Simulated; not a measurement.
## BaF2 (fluorite): gap against strain (uniaxial along z, other directions held)

BaF2 built on the fluorite prototype, relaxed with r2SCAN, then strained (uniaxial along z, other directions held; changes of length per length, axes as in the cell below) with the atoms relaxed again within the symmetry that is left. Space group Fm-3m (No. 225), cubic; a = 6.194 Å in the conventional setting, 19.81 Å³ an atom. Ba is surrounded by 8 F at 2.68 Å; F is surrounded by 4 Ba at 2.68 Å. Calculated for a static, non-magnetic cell.

```yaml
crystal:
  lattice:
    - [0.00000, 3.09716, 3.09716]
    - [3.09716, 0.00000, 3.09716]
    - [3.09716, 3.09716, 0.00000]
  atoms:
    - { symbol: Ba, position: [0.00000, 0.00000, 0.00000] }
    - { symbol: F, position: [0.25000, 0.25000, 0.25000] }
    - { symbol: F, position: [0.75000, 0.75000, 0.75000] }
```

Gaps are the least over each mesh (PBE 8×8×8, r2SCAN 8×8×8, HSE06 6×6×6 when unstrained) and the special points, which keep their unstrained names; stress is the change from the unstrained cell, compression positive.

```csv
strain (%),"gap, PBE (eV)","gap, r2SCAN (eV)","gap, HSE06 (eV)","edges, HSE06","stress along the strain, r2SCAN (GPa)","energy rise, r2SCAN (meV/atom)"
-4.56,6.969,7.533,8.907,Γ–K (0.57) → Γ,+4.59,12.7
-4.0,6.958,7.522,8.894,Γ–K (0.58) → Γ,+3.99,9.7
-3.0,6.933,7.500,8.867,Γ–K (0.58) → Γ,+2.95,5.4
-2.0,6.906,7.475,8.836,"(0.219, 0.229, 0.448) → Γ",+1.94,2.4
-1.0,6.874,7.445,8.802,Γ–K (0.61) → Γ,+0.95,0.6
0.0,6.840,7.412,8.765,Γ–K (0.61) → Γ,0.00,0.0
+1.0,6.790,7.364,8.714,"(-0.010, 0.219, -0.229) → Γ",-0.93,0.6
+1.64,6.756,7.331,8.680,"(-0.021, 0.219, -0.240) → Γ",-1.51,1.5
+3.0,6.679,7.257,8.602,"(-0.042, 0.198, -0.240) → Γ",-2.71,5.0
+4.0,6.619,7.198,8.541,"(-0.052, 0.188, -0.240) → Γ",-3.57,8.9
```

Between zero and the nearest strains the slope of the HSE06 gap against strain is -0.037 eV per percent for negative and -0.051 for positive strain.

Spin-orbit coupling is left out.

Where an edge lies off the special points, it is a point of the mesh or the k point where a search put PBE's edge or least direct gap, reused for the other functionals, whose own edges may lie a little apart.

Coordinates of k points refer to the reciprocal vectors of the primitive cell of the runs.

The meshes of the hybrids are coarse, so their gaps aren't converged to the digits shown.

Wall time of the runs with 3 atoms in the input: PBE single point (10 runs), 1.2 to 2.3 s each on 2 to 4 threads; r2SCAN single point (10 runs), 2.9 to 5.5 s each on 2 to 4 threads; HSE06 single point (10 runs), 29 to 88 s each on 2 to 4 threads, plus one NVIDIA H100 GPU for 7 of the runs. They ran on 2 to 4 threads of various AMD EPYC and Arm Neoverse processors (where recorded), plus one NVIDIA H100 GPU for 7 of the runs. Launch command of the longest: `dft run input.yaml --threads 4 --pin off --max-ram 4608MiB --backend cpu --events-out ev --progress --plain --runs-dir out`. This isn't a like-for-like benchmark. Some hosts were shared, and the program was a development build.
